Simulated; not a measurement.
Structure relaxation of K3Ge

Method: DFT PBE, scalar-relativistic, plane waves, PAW. Cutoff 420 eV, Γ-centred k mesh, Gaussian smearing, no spin polarisation in the final step.

K3Ge was placed on the Na3As structure type (P6_3/mmc, No. 194), with Ge in place of As, K in place of Na, at a guessed volume.

```xyz
8
Lattice="6.1099 0.0000 0.0000 -3.0550 5.2913 0.0000 0.0000 0.0000 10.6741" Properties=species:S:1:pos:R:3 pbc="T T T"
K     0.0000    0.0000    2.6685
K     0.0000    0.0000    8.0056
K     0.0000    3.5276    6.2262
K     3.0550    1.7638    0.8892
K     0.0000    3.5276    9.7850
K     3.0550    1.7638    4.4479
Ge    0.0000    3.5276    2.6685
Ge    3.0550    1.7638    8.0056
```

Steps on the 6×6×4 mesh (8 atoms). 4 of 6 steps are shown, and the free energy counts from the last. Trial steps that were taken back and renewals of the plane-wave basis can be among the rows.

| step | ΔF (meV/atom) | V (Å³/atom) | P (GPa) | largest force component (eV/Å) |
| --- | --- | --- | --- | --- |
| 1 | 4.5 | 43.14 | 0.12 | 0.160 |
| 2 | 2.0 | 43.24 | 0.12 | 0.094 |
| 3 | 0.1 | 43.65 | 0.06 | 0.001 |
| 6 | 0.0 | 43.95 | 0.00 | 0.000 |

A final relaxation ran on a 6×6×4 mesh. The relaxed crystal, P6_3/mmc (No. 194):

```cif
data_structure
_symmetry_space_group_name_H-M 'P6_3/mmc'
_symmetry_Int_Tables_number 194
_cell_length_a 6.0881
_cell_length_b 6.0881
_cell_length_c 10.9538
_cell_angle_alpha 90.000
_cell_angle_beta 90.000
_cell_angle_gamma 120.000
_cell_volume 351.60
loop_
_atom_site_label
_atom_site_type_symbol
_atom_site_symmetry_multiplicity
_atom_site_Wyckoff_symbol
_atom_site_fract_x
_atom_site_fract_y
_atom_site_fract_z
_atom_site_occupancy
K1 K 2 b 0.00000 0.00000 0.25000 1
K2 K 4 f 0.33333 0.66667 0.57575 1
Ge1 Ge 2 c 0.33333 0.66667 0.25000 1
```

- Volume per atom: 43.95 Å³
- Density: 1.79 g/cm³
- Energy over the elements: 0.10 eV/atom
- Gap on the 6×6×4 mesh: 0 eV (a metal)

Formation energies are uncorrected and refer to the elements' standard structures at the same level.

The final run used a 6×6×4 mesh on its 8-atom cell and 0.10 eV smearing. The k mesh leaves about 4 meV/atom of noise in metals.

A structure relaxed within its symmetry needn't be a true minimum.

Cost: 2 runs of about 2 core-minutes in all, on Arm Neoverse V2 (shared hosts).